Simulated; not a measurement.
Theory: DFT PBE, scalar-relativistic, plane waves, PAW. All cells share a 420 eV cutoff and Γ-centred k meshes spaced about 0.3 Å⁻¹ or finer (0.25 for metals, 2π included). No spin polarisation.

All energies are static (0 K, no zero-point motion).

Two forms of Li2ScS2 were relaxed alike.

A.

Space group P-3m1 (No. 164). a = 3.601 Å, b = 3.601 Å, c = 9.263 Å, α = 90.00°, β = 90.00°, γ = 120.00°
```json
{"atom": "Li", "site": "2c", "symmetry": "3m.", "x": "0.0000", "y": "0.0000", "z": "0.3158"}
{"atom": "Sc", "site": "1a", "symmetry": "-3m.", "x": "0.0000", "y": "0.0000", "z": "0.0000"}
{"atom": "S", "site": "2d", "symmetry": "3m.", "x": "0.3333", "y": "0.6667", "z": "0.1698"}
```

B.

Space group R-3m:H (No. 166). a = 3.680 Å, b = 3.680 Å, c = 20.898 Å, α = 90.00°, β = 90.00°, γ = 120.00°
```
atom  site  symmetry       x       y       z
  Li    6c        3m  0.6667  0.3333  0.7024
  Sc    3b       -3m  0.6667  0.3333  0.8333
   S    6c        3m  0.3333  0.6667  0.9117
```

Question: Which is lower in energy, and by how much?

Answer: They are level within the accuracy (3 meV/atom apart, with B the lower in these runs). A has space group P-3m1 (No. 164), 20.8 Å³/atom and no gap on its mesh; B has space group R-3m (No. 166), 16.3 Å³/atom and no gap. Counting S atoms around Li and Sc (those within 1.25 times the shortest such distance or 1.15 times the sum of covalent radii), A has Li 3, Sc 6 and B has Li 4, Sc 6. In A, Li is surrounded by 3 S at 2.48 Å and 1 Sc at 2.92 Å; around Sc lie 6 S at 2.61 Å and 2 Li at 2.92 Å; around S lie 3 Li at 2.48 Å and 3 Sc at 2.61 Å. In B, Li has 3 S at 2.39 Å, 1 S at 2.59 Å, 3 Li at 2.60 Å and 1 Sc at 2.74 Å; Sc is surrounded by 6 S at 2.68 Å and 2 Li at 2.74 Å; S is surrounded by 3 Li at 2.39 Å, 1 Li at 2.59 Å and 3 Sc at 2.68 Å. Both come from trial cells of a structure search, whose lowest cell (P-3m1, 16.2 Å³/atom) lies 98 meV/atom below the lower of the two.

The k mesh leaves some 4 meV/atom of noise in the energy of each metallic cell. No dispersion correction is applied, so the spacing and binding between layers, chains or molecules are poorly described (P-3m1), and this can change margins and order among such cells. In P-3m1, R-3m an odd number of electrons in the primitive cell allows no gap without spin; a larger cell or a magnetic state could open one. Trial moments fell under 0.15 μB along the way in P-3m1 and R-3m; another start might hold them. With atoms moved at random, B came back. A had no clear such test and can be a saddle point. Some structure types and database cells were kept out of the candidates from the start, so a known form may be missing.

Wall times with 5 atoms in the input, where recorded: PBE single point (2 runs), 5.2 to 8.4 s each; PBE cell relaxation (3 runs), 21 to 43 s each. They ran on one thread of Intel Xeon Platinum 8375C (Ice Lake). Launch command: `dft run input.yaml --threads 1 --pin off --max-ram 2560MiB --backend cpu --events-out ev --progress --plain --runs-dir out`. This isn't a like-for-like benchmark. The hosts were shared with other jobs. The program was a development build.
